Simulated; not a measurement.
Theory: DFT PBE, scalar-relativistic, plane waves, PAW. Settings: cutoff 420 eV, Γ-centred meshes spaced at most about 0.3 Å⁻¹, and about 0.25 Å⁻¹ or finer for metals (2π included), Gaussian smearing. No spin polarisation in the final relaxations.

These are static total energies at zero pressure. All come from trial cells, and lower structures may exist.

Question: These unrelaxed guesses for As2Se3 are each relaxed within their symmetry. Order them by the energy at which they end, lowest first.
A.

Space group P4mm (No. 99). a = 4.342 Å, b = 4.342 Å, c = 6.395 Å, α = 90.00°, β = 90.00°, γ = 90.00°
| atom | site | symmetry | x | y | z |
| --- | --- | --- | --- | --- | --- |
| As | 1a | 4mm | 0.0000 | 0.0000 | 0.7211 |
| As | 1b | 4mm | 0.5000 | 0.5000 | 0.2898 |
| Se | 2c | 2mm. | 0.5000 | 0.0000 | 0.9935 |
| Se | 1a | 4mm | 0.0000 | 0.0000 | 0.2721 |

B.

Space group R32:H (No. 155). a = 6.929 Å, b = 6.929 Å, c = 8.394 Å, α = 90.00°, β = 90.00°, γ = 120.00°
```
atom  site  symmetry       x       y       z
  As    6c        3. 0.0000  0.0000  0.2600
  Se    9d        .2  0.6667  0.5833  0.3333
```

C.

Space group P-3m1 (No. 164). a = 4.884 Å, b = 4.884 Å, c = 5.956 Å, α = 90.00°, β = 90.00°, γ = 120.00°
| atom | site | symmetry | x | y | z |
| --- | --- | --- | --- | --- | --- |
| As | 2d | 3m. | 0.6667 | 0.3333 | 0.8372 |
| Se | 1a | -3m. | 0.0000 | 0.0000 | 0.0000 |
| Se | 2d | 3m. | 0.6667 | 0.3333 | 0.3497 |

D.

Space group P-4m2 (No. 115). a = 3.908 Å, b = 3.908 Å, c = 7.988 Å, α = 90.00°, β = 90.00°, γ = 90.00°
```tsv
atom	site	symmetry	x	y	z
As	2g	2mm.	0.5000	0.0000	0.2622
Se	2g	2mm.	0.0000	0.5000	0.3653
Se	1b	-4m2	0.5000	0.5000	0.0000
```

Answer: C (ends in P-3m1, 0 meV/atom), B (ends in R32, 162 meV/atom), D (ends in P-4m2, 259 meV/atom), A (ends in P4mm, 291 meV/atom).

No dispersion correction is applied, so the spacing and binding between layers, chains or molecules are poorly described (P-3m1, R32, P-4m2, P4mm), and this can change margins and order among such cells. Cells relaxed within their symmetry can be saddle points. The part of the Crystallography Open Database at hand lists As2Se3 in space groups No. 12, 14; no cell shown has one of them. Some candidate types were left out of the draw beforehand, so a known form may be missing.

Timing: 4 of the runs behind this (PBE cell relaxation; inputs of 5 atoms) took 2.6 to 4.1 min of wall time each, on one thread of Arm Neoverse V2. Launch command: `dft run input.yaml --threads 1 --pin off --max-ram 2560MiB --backend cpu --events-out ev --progress --plain --runs-dir out`. The hosts were shared with other jobs. The program was a development build.
